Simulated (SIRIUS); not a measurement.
The system is CuO.

```
Cu O
1.0
     2.55255    0.00000    0.00000
     0.00000    2.55255    0.00000
     0.00000    0.00000    2.55255
Cu O
1 1
Direct
  0.00000 0.00000 0.00000
  0.50000 0.50000 0.50000
```

Measurements of this composition are mostly on another form, of space group No. 15.

| Item | Value |
| --- | --- |
| Program | SIRIUS 7.12.0 |
| Task | relaxation of cell and atoms |
| Functional | PBE |
| Potentials or basis | PseudoDojo 0.4.1 PBE standard (scalar relativistic) |
| Cutoff | 1254 eV |
| Density cutoff | 5016 eV |
| k mesh | 5 × 5 × 5 |
| Occupations | fermi-dirac, width 0.05 eV |
| Spin | no spin polarisation |

At the start: pressure 20.8 GPa; volume 8.32 Å³/atom.

**Question.** Where does the relaxation end?

**Answer.** Over 4 steps the energy falls by 49.5 meV/atom and the volume is 9.14 Å³/atom (+10.0 %); space group Pm-3m (No. 221, to 0.05 Å).

Step by step:
| step | energy change (eV) | largest force (eV/Å) | pressure (GPa) | volume (Å³) |
| --- | --- | --- | --- | --- |
| 1 | 0.0000 | 0.0000 | 20.77 | 16.63 |
| 2 | -0.0432 | 0.0000 | 14.92 | 17.02 |
| 3 | -0.0983 | 0.0000 | 1.50 | 18.15 |
| 4 | -0.0991 | 0.0000 | 0.14 | 18.29 |

Final structure:
```
Cu O
1.0
     2.63456    0.00000    0.00000
     0.00000    2.63456    0.00000
     0.00000    0.00000    2.63456
Cu O
1 1
Direct
  0.00000 0.00000 0.00000
  0.50000 0.50000 0.50000
```

Caveat: the k mesh is coarse (spacing up to 0.49 Å⁻¹), so the values aren't converged; an odd number of electrons without spin polarisation forces a metal; a magnetic or distorted state may lie lower; the run has no spin polarisation.

Cost: the PBE cell relaxation behind this (2 atoms in its input) took 29 s on one thread of AMD EPYC 7B13 (Zen 3). The host was shared, so the time is rough.
